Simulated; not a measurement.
## KBr: rattling a relaxed structure

The cell was reached from a generator's guess, though it ends in a space group that the part of the Crystallography Open Database at hand lists for this formula.

All numbers below come from DFT PBE, scalar-relativistic, plane waves, PAW. Cutoff 420 eV; k points 6×6×6 on the computed 2-atom cell (Γ-centred); Gaussian smearing, width 0.02 eV; no spin polarisation.

The cell below (2 atoms, space group Fm-3m (No. 225)) is relaxed within its symmetry.

```yaml
crystal:
  lattice:
    - [0.00000, 3.35272, 3.35272]
    - [3.35272, 0.00000, 3.35272]
    - [3.35272, 3.35272, 0.00000]
  atoms:
    - { symbol: K, position: [0.00000, 0.00000, 0.00000] }
    - { symbol: Br, position: [0.50000, 0.50000, 0.50000] }
```

For the test a repeat of it with 4 atoms (edges 4.74, 4.74, 8.21 Å) was strained at random (σ = 1.5 % a component), the atoms were moved at random (σ = 0.05 Å), and all was relaxed again on a coarse 4×4×4 mesh (in the run’s order of axes) with 0.10 eV smearing, with no symmetry imposed.

Task: What happens?

Result: It returns, within 1 meV/atom of the unmoved cell on that mesh and with the same symmetry when read at 0.1 Å (C2/m at 0.01 Å, so small strains and shifts remain). So it is stable against the distortions that fit this cell and that this random move excites. Modes that don't fit the cell aren't tested.

Wall time of the runs, where recorded: PBE single point (4 atoms), 1.2 s; PBE cell relaxation (2 runs, 2 to 4 atoms), 2.5 to 18 s each. They ran on one thread of Intel Xeon 6975P-C (Granite Rapids). Launch command: `dft run input.yaml --threads 1 --pin off --max-ram 2560MiB --backend cpu --events-out ev --progress --plain --runs-dir out`. Each time covers all that its run computed. The hosts were shared with other jobs. The program was a development build.
